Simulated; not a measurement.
# Calculated 209Bi NMR of the central transition for KBiF6

Cell: an entry of the Crystallography Open Database (COD) whose atoms were relaxed with PBE, the cell held.

Space group Ia-3 (No. 206); a = 10.3400 Å.

| site | Wyckoff | site symmetry | x | y | z |
| --- | --- | --- | --- | --- | --- |
| K | 8b | .-3. | 0.2500 | 0.2500 | 0.2500 |
| Bi | 8a | .-3. | 0.0000 | 0.0000 | 0.0000 |
| F | 48e | 1 | 0.1113 | 0.1502 | 0.9409 |

One atom of each set is listed; the run and its k-mesh use a cell of 32 atoms with edges of 8.95, 8.95, 8.95 Å.

Method: Kohn–Sham DFT, r2SCAN, plane waves and PAW, scalar-relativistic, 500 eV cutoff, Γ-centred 4×4×4 k-points, Fermi–Dirac smearing 0.02 eV.

209Bi has I = 9/2 and Q = -516.0 mb (Pyykkö 2018); at 21.1 T its Larmor frequency is ν₀ = 146.9 MHz (from the bare nuclear moment; shielding lowers the observed one by a per cent or two). Only the quadrupole interaction is simulated: positions count from each site's isotropic chemical shift, and shift anisotropy, dipolar and J coupling are left out.

(1) Simulate the second-order pattern (static powder, Gaussian broadening 7 kHz) of site Bi (6 F at 2.03 Å).

Results:

(1) The calculation gives C_Q = 54.3 MHz and η = 0.00, so ν_Q = 2.26 MHz and the centre of gravity lies at -190 ppm (-27.9 kHz).

(offset (kHz), height): (-101.9, 1), (-96.6, 31), (-91.3, 100), (-86.1, 80), (-80.8, 57), (-75.5, 47), (-70.3, 41), (-65.0, 38), (-59.8, 35), (-54.5, 33), (-49.2, 32), (-44.0, 31), (-38.7, 30), (-33.5, 29), (-28.2, 28), (-22.9, 28), (-17.7, 28), (-12.4, 28), (-7.2, 28), (-1.9, 26), (3.4, 23), (8.6, 23), (13.9, 24), (19.1, 25), (24.4, 27), (29.7, 29), (34.9, 33), (40.2, 40), (45.4, 57), (50.7, 71), (56.0, 22), (61.2, 1)

An axis of threefold or higher order runs through Bi, so V_zz lies along it and η is zero.

The largest force is 0.5 eV/Å, so the atoms aren't at the calculated equilibrium and relaxing them would move these values. Spin–orbit coupling is left out, which by the program's warning shifts gradients at and beside heavy atoms such as Bi by some per cent, and by up to a factor of two. Newer work puts Q(²⁰⁹Bi) near −420 mb, which would lower these couplings by about a fifth. The database positions were far from equilibrium, so the relaxed structure may not be the compound's real one.

Hardware: 1 thread of Arm Neoverse V2 (aarch64; 8 cores open to the job, memory cap 3.0 GiB, no GPU), a shared host with a load of 0.4 a core. Wall time 2.3 min, CPU time 2.3 min, peak memory 2.6 GiB.
